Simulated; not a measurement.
# CsCl-type PaS

Level of theory: DFT, PBE, scalar-relativistic, collinear spin; plane waves to 420 eV with PAW datasets, Γ-centred 10×10×10 mesh, 0.05 eV Gaussian smearing. The datasets are the program's generated set soft_2.

```
Pa S
1.0
     3.39779    0.00000    0.00000
     0.00000    3.39779    0.00000
     0.00000    0.00000    3.39779
Pa S
1 1
Direct
  0.00000 0.00000 0.00000
  0.50000 0.50000 0.50000
```

This is a trial structure: such lanthanide and actinide compounds mostly take the rock-salt structure.

Magnetic state: non-magnetic, site spin moments none.

The geometry was relaxed with PBE and stays fixed; the gap of the first row includes a band path, the others are on their meshes. A negative pressure means that the level wants a smaller cell.

| level | k-mesh | gap (eV) | P (GPa) | largest spin moment (μB) | f electrons (Löwdin) | rough cost (core-min) |
| --- | --- | --- | --- | --- | --- | --- |
| PBE | 10×10×10 | metal | 0.0 | 0.00 | 1.77 | – |
| r²SCAN | 10×10×10, 500 eV | metal | 4.0 | 0.80 | 1.74 | 6 |
| PBE with spin–orbit coupling, moments started along [001] | 10×10×10 | metal | 0.5 | 0.00 | 1.72 | 5 |
| PBEsol | 10×10×10 | metal | -5.6 | 0.00 | 1.77 | – |

Question: What do the gap, the largest spin moment and the pressure become under LDA (10×10×10)?

Answer: Gap zero (metallic), pressure -7.6 GPa, largest spin moment 0.00 μB.

**Why the levels differ.**

The pressures rise from LDA over PBEsol to PBE. The gradient terms favour an uneven density and so weaken the binding; PBEsol's are smaller than PBE's, and LDA has none.

Site moments are integrated over atomic spheres, and over Gaussian weights of 0.5 Å with spin–orbit coupling, which catches less, so rows with and without it don't compare exactly; the coupling itself also lowers spin moments.

r²SCAN ended with other occupations of the open shell than the first row, so part of its shift is a change of state

Levels after the first row that show no cost went on from its state.

Pressures are a third of the stress tensor's trace; costs are rough, on shared cores.
